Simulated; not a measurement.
Computed with DFT PBE, scalar-relativistic, plane waves, PAW. Settings: cutoff 420 eV, Γ-centred meshes spaced at most about 0.3 Å⁻¹, and about 0.25 Å⁻¹ or finer for metals (2π included), Gaussian smearing. Spin is collinear in cells that carry moments; the others ran without spin or lost their moments.

All energies are static (0 K, no zero-point motion).

Two relaxed structures of Yb2Zr:

A. (parallel moments up to 1.0 μB)

```cif
data_structure
_symmetry_space_group_name_H-M 'Fd-3m:1'
_symmetry_Int_Tables_number 227
_cell_length_a 8.8507
_cell_length_b 8.8507
_cell_length_c 8.8507
_cell_angle_alpha 90.000
_cell_angle_beta 90.000
_cell_angle_gamma 90.000
_cell_volume 693.32
loop_
_atom_site_label
_atom_site_type_symbol
_atom_site_symmetry_multiplicity
_atom_site_Wyckoff_symbol
_atom_site_fract_x
_atom_site_fract_y
_atom_site_fract_z
_atom_site_occupancy
Yb1 Yb 16 c 0.12500 0.12500 0.12500 1
Zr1 Zr 8 b 0.00000 0.00000 0.50000 1
```

B. (no moments)

```cif
data_structure
_symmetry_space_group_name_H-M 'Fm-3m'
_symmetry_Int_Tables_number 225
_cell_length_a 7.4936
_cell_length_b 7.4936
_cell_length_c 7.4936
_cell_angle_alpha 90.000
_cell_angle_beta 90.000
_cell_angle_gamma 90.000
_cell_volume 420.79
loop_
_atom_site_label
_atom_site_type_symbol
_atom_site_symmetry_multiplicity
_atom_site_Wyckoff_symbol
_atom_site_fract_x
_atom_site_fract_y
_atom_site_fract_z
_atom_site_occupancy
Yb1 Yb 8 c 0.25000 0.75000 0.75000 1
Zr1 Zr 4 a 0.00000 0.00000 0.00000 1
```

Question: Which is lower in energy, and by how much?

Answer: A is lower, by 289 meV/atom. A has the cubic Laves (C15) type, space group Fd-3m (No. 227), 28.9 Å³/atom and no gap on its mesh; B has the fluorite type, space group Fm-3m (No. 225), 35.1 Å³/atom and no gap. Counting all near atoms (those within 1.25 times the shortest distance at each site; a plus sign parts nearer from farther groups), A has Yb 6+6, Zr 16 and B has Yb 4+6, Zr 8. Their magnetic states differ too, which can make part of the margin. The denser one is the lower, and pressure would at first widen the difference. Even the lower one lies +0.58 eV/atom against the reference forms of the elements (uncorrected), so neither is stable at this level. In A, around Yb lie 6 Yb at 3.13 Å and 6 Zr at 3.67 Å; Zr is surrounded by 12 Yb at 3.67 Å and 4 Zr at 3.83 Å. In B, Yb is surrounded by 4 Zr at 3.24 Å and 6 Yb at 3.75 Å; around Zr lie 8 Yb at 3.24 Å. Both come from invented guesses. The lowest form computed isn't among them: it has space group P6/mmm (No. 191), 27.6 Å³/atom and lies 0.33 eV/atom below the best shown.

The 4f shell of Yb is treated without a Hubbard U. The magnetic state reached may not be the lowest. Cells relaxed within their symmetry can be saddle points. Some types were kept out of the candidates beforehand, so the set may lack a known form.
